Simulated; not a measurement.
Computed with DFT PBE, scalar-relativistic, plane waves, PAW. Settings: cutoff 420 eV, Γ-centred meshes spaced at most about 0.3 Å⁻¹, and about 0.25 Å⁻¹ or finer for metals (2π included), Gaussian smearing. No spin polarisation.

These are static total energies at zero pressure.

Two relaxed structures of Ga₂Sn₂O₃:

A.

```cif
data_structure
_symmetry_space_group_name_H-M 'P4mm'
_symmetry_Int_Tables_number 99
_cell_length_a 3.9234
_cell_length_b 3.9234
_cell_length_c 9.0755
_cell_angle_alpha 90.000
_cell_angle_beta 90.000
_cell_angle_gamma 90.000
_cell_volume 139.70
loop_
_atom_site_label
_atom_site_type_symbol
_atom_site_symmetry_multiplicity
_atom_site_Wyckoff_symbol
_atom_site_fract_x
_atom_site_fract_y
_atom_site_fract_z
_atom_site_occupancy
Ga1 Ga 1 a 0.00000 0.00000 0.53726 1
Ga2 Ga 1 b 0.50000 0.50000 0.91257 1
Sn1 Sn 1 b 0.50000 0.50000 0.32961 1
Sn2 Sn 1 a 0.00000 0.00000 0.83526 1
O1 O 2 c 0.50000 0.00000 0.42796 1
O2 O 1 b 0.50000 0.50000 0.11793 1
```

B.

```cif
data_structure
_symmetry_space_group_name_H-M 'I2_13'
_symmetry_Int_Tables_number 199
_cell_length_a 8.9867
_cell_length_b 8.9867
_cell_length_c 8.9867
_cell_angle_alpha 90.000
_cell_angle_beta 90.000
_cell_angle_gamma 90.000
_cell_volume 725.78
loop_
_atom_site_label
_atom_site_type_symbol
_atom_site_symmetry_multiplicity
_atom_site_Wyckoff_symbol
_atom_site_fract_x
_atom_site_fract_y
_atom_site_fract_z
_atom_site_occupancy
Ga1 Ga 8 a 0.97425 0.47424 0.02576 1
Sn1 Sn 8 a 0.28155 0.21845 0.78155 1
O1 O 12 b 0.50000 0.25000 0.87474 1
```

Question: Which would you expect to be lower, and how large is the difference?

Answer: B is lower, by 28 meV/atom. A has space group P4mm (No. 99), 20.0 Å³/atom and no gap on its mesh; B has space group I2_13 (No. 199), 25.9 Å³/atom and a gap of 1.52 eV. Counting O atoms around Ga and Sn (those within 1.25 times the shortest such distance or 1.15 times the sum of covalent radii, 1.27 where that leaves under three; a plus sign parts nearer from farther groups; the shortest distance is added where it exceeds 1.18 times the sum of covalent radii; a slash parts the counts of unlike sites), A has Ga 1/4, Sn 1+4/4+4 from 3.8 Å and B has Ga 3, Sn 3. The lower one is the more open, so pressure narrows the difference. In A, Ga on its first site has 4 O at 2.20 Å and 1 Sn at 2.70 Å; Sn on its first site has 1 O at 1.92 Å and 4 O at 2.16 Å; O on a site of symmetry 2mm is surrounded by 2 Sn at 2.16 Å and 2 Ga at 2.20 Å; 3 more sites not described. In B, around Ga lie 3 O at 2.22 Å; around Sn lie 3 O at 2.15 Å; around O lie 2 Sn at 2.15 Å, 2 Ga at 2.22 Å and 4 O at 2.75 Å. Both come from invented guesses. The lowest form computed isn't among them: it has space group R-3m (No. 166), 17.3 Å³/atom and lies 161 meV/atom below the best shown.

For metals, differences of a few meV/atom aren't resolved. Kohn–Sham gaps at this level usually fall short of measured ones. Cells relaxed within their symmetry can be saddle points. Some types were kept out of the candidates beforehand, so the set may lack a known form.
